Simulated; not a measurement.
Theory: DFT PBE, scalar-relativistic, plane waves, PAW. All cells share a 420 eV cutoff and Γ-centred k meshes spaced about 0.3 Å⁻¹ or finer (0.25 for metals, 2π included). No spin polarisation.

Structures of Ga2As3, relaxed with PBE:

A.

```cif
data_structure
_symmetry_space_group_name_H-M 'P3m1'
_symmetry_Int_Tables_number 156
_cell_length_a 4.0308
_cell_length_b 4.0308
_cell_length_c 16.6126
_cell_angle_alpha 90.000
_cell_angle_beta 90.000
_cell_angle_gamma 120.000
_cell_volume 233.75
loop_
_atom_site_label
_atom_site_type_symbol
_atom_site_symmetry_multiplicity
_atom_site_Wyckoff_symbol
_atom_site_fract_x
_atom_site_fract_y
_atom_site_fract_z
_atom_site_occupancy
Ga1 Ga 1 a 0.00000 0.00000 0.44780 1
Ga2 Ga 1 b 0.33333 0.66667 0.64829 1
Ga3 Ga 1 b 0.33333 0.66667 0.04688 1
Ga4 Ga 1 c 0.66667 0.33333 0.24711 1
As1 As 1 c 0.66667 0.33333 0.39764 1
As2 As 1 a 0.00000 0.00000 0.59840 1
As3 As 1 b 0.33333 0.66667 0.79904 1
As4 As 1 a 0.00000 0.00000 0.99019 1
As5 As 1 b 0.33333 0.66667 0.19709 1
As6 As 1 c 0.66667 0.33333 0.86856 1
```

B.

```cif
data_structure
_symmetry_space_group_name_H-M 'P-3m1'
_symmetry_Int_Tables_number 164
_cell_length_a 4.0867
_cell_length_b 4.0867
_cell_length_c 16.6829
_cell_angle_alpha 90.000
_cell_angle_beta 90.000
_cell_angle_gamma 120.000
_cell_volume 241.30
loop_
_atom_site_label
_atom_site_type_symbol
_atom_site_symmetry_multiplicity
_atom_site_Wyckoff_symbol
_atom_site_fract_x
_atom_site_fract_y
_atom_site_fract_z
_atom_site_occupancy
Ga1 Ga 2 d 0.66667 0.33333 0.82058 1
Ga2 Ga 2 c 0.00000 0.00000 0.62084 1
As1 As 2 c 0.00000 0.00000 0.77368 1
As2 As 2 d 0.66667 0.33333 0.97450 1
As3 As 2 d 0.66667 0.33333 0.42925 1
```

C.

```cif
data_structure
_symmetry_space_group_name_H-M 'R-3m:H'
_symmetry_Int_Tables_number 166
_cell_length_a 3.8528
_cell_length_b 3.8528
_cell_length_c 24.2319
_cell_angle_alpha 90.000
_cell_angle_beta 90.000
_cell_angle_gamma 120.000
_cell_volume 311.51
loop_
_atom_site_label
_atom_site_type_symbol
_atom_site_symmetry_multiplicity
_atom_site_Wyckoff_symbol
_atom_site_fract_x
_atom_site_fract_y
_atom_site_fract_z
_atom_site_occupancy
Ga1 Ga 6 c 0.66667 0.33333 0.72564 1
As1 As 6 c 0.00000 0.00000 0.80521 1
As2 As 3 a 0.00000 0.00000 0.00000 1
```

With PBE the energies per atom relative to A are: B +119 meV, C +199 meV.

**Question.** Does r2SCAN, as single points on these cells at 500 eV, keep the order?

**Answer.** The order stays A < B < C.

| cell | group | coarse PBE screen (meV/atom, to 10) | PBE, fine mesh (meV/atom) | r2SCAN at the PBE cell (meV/atom) | r2SCAN pressure (GPa) | gap PBE (eV) | gap r2SCAN (eV) |
| --- | --- | --- | --- | --- | --- | --- | --- |
| A | P3m1 | 0 | 0 | 0 | -2.5 | 0.20 | 0.38 |
| B | P-3m1 | 100 | 119 | 140 | -2.4 | 0.00 | 0.00 |
| C | R-3m | 160 | 199 | 280 | -2.3 | 0.00 | 0.00 |

Energies count from A, gaps are read on the mesh, and pressure is positive in compression.

Weakly bound directions are ill-defined at this level, which has no dispersion term (P3m1, P-3m1), and this can change margins and order among such cells. Kohn–Sham gaps at this level usually fall short of measured ones. In R-3m an odd number of electrons in the primitive cell allows no gap without spin; a larger cell or a magnetic state could open one. Small gaps are read on the mesh alone, and bands can cross between its points. With atoms moved at random, A came back. B and C had no clear such test and can be saddle points.

Wall-clock times, where recorded: r2SCAN single point (3 runs, 5 to 10 atoms), 45 to 74 s each on one thread; PBE cell relaxation (3 runs, 5 to 10 atoms), 2.6 to 5.2 min each on one thread; PBE phonon run, 34 min on 3 threads. They ran on Intel Xeon 6975P-C (Granite Rapids). Launch command of the longest: `dft run input.yaml --threads 3 --pin off --max-ram 7680MiB --backend cpu --events-out ev --progress --plain --runs-dir out`. Each time covers all that its run computed. The hosts were shared with other jobs. The program was a development build.
